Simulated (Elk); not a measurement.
# Core levels through a slab: Sn (111), 4 layers

The slab, cut from the diamond crystal, was relaxed on PAW files and then solved with all electrons (bulk row: 6×6×2 mesh):

```
CELL_PARAMETERS angstrom
4.70646 0.00000 0.00000
-2.35323 4.07592 0.00000
0.00000 0.00000 17.80350
ATOMIC_POSITIONS crystal
Sn 0.16667 0.33333 0.36368
Sn 0.50000 0.00000 0.41604
Sn 0.50000 0.00000 0.58396
Sn 0.83333 0.66667 0.63632
```

All numbers are PBE results (scalar-relativistic) from Elk 11.2.3 (with local patches), with a Γ-centred 6×6×1 k mesh, Fermi–Dirac smearing of 0.02 eV, R·Kmax = 7, lmax = 8, sphere radii Sn 2.60 bohr, no spin polarisation. Methods: all-electron APW+lo with Dirac cores.

Spin–orbit coupling is left out of the bands (the Dirac cores keep it), which matters for the heavy atoms. Real surfaces of this kind reconstruct, which a 1×1 cell forbids. Elk's basis wasn't converged run by run.

Kohn–Sham Sn 3d5/2 levels count as depth below the Fermi level.

```json
{"atom": "Sn1", "height (Å)": "0.00", "level (eV)": "464.87", "sphere charge (e)": "48.106"}
{"atom": "Sn2", "height (Å)": "0.93", "level (eV)": "464.90", "sphere charge (e)": "48.144"}
{"atom": "bulk", "height (Å)": "–", "level (eV)": "464.95", "sphere charge (e)": "48.160"}
```

Q: What work function follows from the Coulomb potential in the vacuum?

A: 4.36 eV.

Q: With a whole 3d5/2 hole on the outer or on the middle atom of every cell, what is the shift of the outer atom?

A: -0.25 eV (total-energy difference; 481.50 against 481.74 eV), where the ground-state levels alone give -0.03 eV. The difference, -0.22 eV, is the final state's part, for a whole layer of holes. The hole is shared by both spins, which puts the absolute values above those of a spin-polarised hole, and the one-sided hole has no dipole correction.

Cost: 4 timed runs behind this (inputs of 4 to 6 atoms) needed 29 to 67 s of wall time each, on 2 threads of Arm Neoverse V2. Launch command: `OMP_NUM_THREADS=2 elk`. The hosts were shared, so the times are rough.
